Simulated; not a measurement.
Trial structure of NbRu₂N₃, not yet relaxed:

Space group P6/mmm (No. 191). a = 5.209 Å, b = 5.209 Å, c = 2.997 Å, α = 90.00°, β = 90.00°, γ = 120.00°
```json
{"atom": "Nb", "site": "1b", "symmetry": "6/mmm", "x": "0.0000", "y": "0.0000", "z": "0.5000"}
{"atom": "Ru", "site": "2d", "symmetry": "-6m2", "x": "0.3333", "y": "0.6667", "z": "0.5000"}
{"atom": "N", "site": "3f", "symmetry": "mmm", "x": "0.0000", "y": "0.5000", "z": "0.0000"}
```

All numbers below come from DFT PBE, scalar-relativistic, plane waves, PAW. Settings: cutoff 420 eV, Γ-centred mesh 6×6×6 on the computed 6-atom cell, Gaussian smearing of 0.10 eV; collinear spin from starting moments 0.0 1.0 1.0 0.0 0.0 0.0 μB.

The zero of energy is the elements' standard structures at the same level (N₂ as a molecule); no fitted shifts are applied.

Q: Estimate its pressure, forces and energy as it stands.

A: The pressure is -14.9 GPa (the mean over three directions, positive in compression), the largest force is 0.00 eV/Å (symmetry fixes the atoms), and the energy is +1.02 eV/atom against the elements. The shortest distance is 2.12 Å.

Q: How much does it gain on relaxing, and where does it end?

A: Relaxing gains under 0.1 eV/atom (the start's value is from the coarse mesh, so the gain is rough) in 10 ionic steps and ends at +0.98 eV/atom on the finer mesh. The symmetry stays P6/mmm (No. 191). The volume per atom shrinks by 6.6 %, from 11.7 to 11.0 Å³. The shortest distance goes from 2.12 Å (Ru–N) to 2.08 Å (Ru–N). Conventional cell: a = 5.060 Å, c = 2.966 Å. Around Nb lie 6 Ru at 2.92 Å, 12 N at 2.93 Å and 2 Nb at 2.97 Å; Ru is surrounded by 6 N at 2.08 Å, 3 Nb at 2.92 Å and 5 Ru at 2.92–2.97 Å; around N lie 4 Ru at 2.08 Å, 4 N at 2.53 Å and 4 Nb at 2.93 Å.

The last run used a 12×12×12 mesh for its 6-atom cell and Gaussian smearing of 0.10 eV. The relaxation can't lower the symmetry of the start. Symmetry constrained the relaxation, so the result can be a saddle point. Another cell of NbRu2N3 relaxed alike, in Cmmm, lies 0.81 eV/atom lower, so this cell isn't the stable form at this level.

Wall time of the runs with 6 atoms in the input, where recorded: PBE single point, 32 s; PBE cell relaxation (3 runs), 2.3 to 6.3 min each. They ran on one thread of Intel Xeon at 2.5 GHz (Skylake/Cascade Lake). Launch command: `dft run input.yaml --threads 1 --pin off --max-ram 2560MiB --backend cpu --events-out ev --progress --plain --runs-dir out`. This isn't a like-for-like benchmark. The hosts were shared with other jobs. The program was a development build.
